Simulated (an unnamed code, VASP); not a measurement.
# CsH: VASP beside the unnamed code

The input POSCAR:

```
CsH
1.0
    0.0000000000      3.4951746506      3.4951746506
    3.4951746506      0.0000000000      3.4951746506
    3.4951746506      3.4951746506      0.0000000000
Cs H
1 1
Direct
    0.0000000000      0.0000000000      0.0000000000
    0.2500000000      0.2500000000      0.2500000000
```

File INCAR.step1:

```
  PREC = Accurate
  ENCUT = 520
  EDIFF = 1E-5
  ISMEAR = 0
  SIGMA = 0.01
  LREAL = F
  LASPH = T
  NELM = 80
  ALGO = Normal
  ISIF = 2
  LWAVE = T
  LCHARG = F
  GGA = PE
  NBANDS = 12
```

File INCAR.step2:

```
  PREC = Accurate
  ENCUT = 520
  EDIFF = 1E-7
  ISMEAR = 0
  SIGMA = 0.01
  LREAL = F
  LASPH = T
  NELM = 80
  ALGO = Normal
  ISIF = 2
  LWAVE = F
  LCHARG = F
  GGA = PE
  LHFCALC = T
  HFSCREEN = 0.2079
  PRECFOCK = Normal
  ISTART = 1
  NBANDS = 12
```

Contents of KPOINTS:

```
Automatic mesh
0
Gamma
  4 4 4
```

Input for the unnamed code:

```yaml
crystal:
  lattice:
    - [0.0, 3.4951746506, 3.4951746506]
    - [3.4951746506, 0.0, 3.4951746506]
    - [3.4951746506, 3.4951746506, 0.0]
  atoms:
    - { symbol: Cs, position: [0.0, 0.0, 0.0] }
    - { symbol: H, position: [0.25, 0.25, 0.25] }
kpoints:
  mp_grid: { grid: [4, 4, 4] }
hamiltonian:
  xc: hse06
scf:
  occupations: { method: fixed }
  n_extra_bands: 4
output:
  forces: true
  stress: true
  eigenvalues: true
```

The cell was built by a generator and needn't be a form met in nature.

Alike in both runs: task single point; functional HSE06; k mesh 4 × 4 × 4; no spin polarisation.

```csv
,VASP,unnamed code
version,VASP 6.6.1,unnamed code
potentials or method,"VASP PAW PBE potentials, release 64 (Cs_sv, H)","plane waves, PAW"
plane-wave cutoff (eV),520,420
occupations,"gaussian, width 0.01 eV",fixed
valence electrons in the cell,10,10
```

```tsv
	VASP	unnamed code	unnamed code less VASP
gap on the k mesh at the Fermi level (eV)	3.78	3.78	+0.001
pressure (GPa)	0.0	0.0	+0.02
```

The unnamed code warned: «stress_exchange_threshold_loose».

Caveats: the PAW data sets were made with another functional, which shifts forces and pressure a little (VASP); spin-orbit coupling is left out, which moves the levels of the heavy elements. A k mesh can miss the band edges.

Cost of the runs:

|  | VASP | unnamed code |
| --- | --- | --- |
| wall time | not given | 7.7 s |
| run on | 1 core | 4 threads |
| processor | Intel Xeon Platinum 8488C (Sapphire Rapids) | not recorded |
| launch command | `mpirun -np 1 vasp_std > vasp.out` | `dft run input.yaml --threads 4 --pin off --max-ram 3686MiB --backend cpu --events-out ev --progress --plain --runs-dir out` |

Each time is that of a single run on a host shared with other jobs, which can slow it. A run may also have computed things that aren't shown. The unnamed code was a development build.
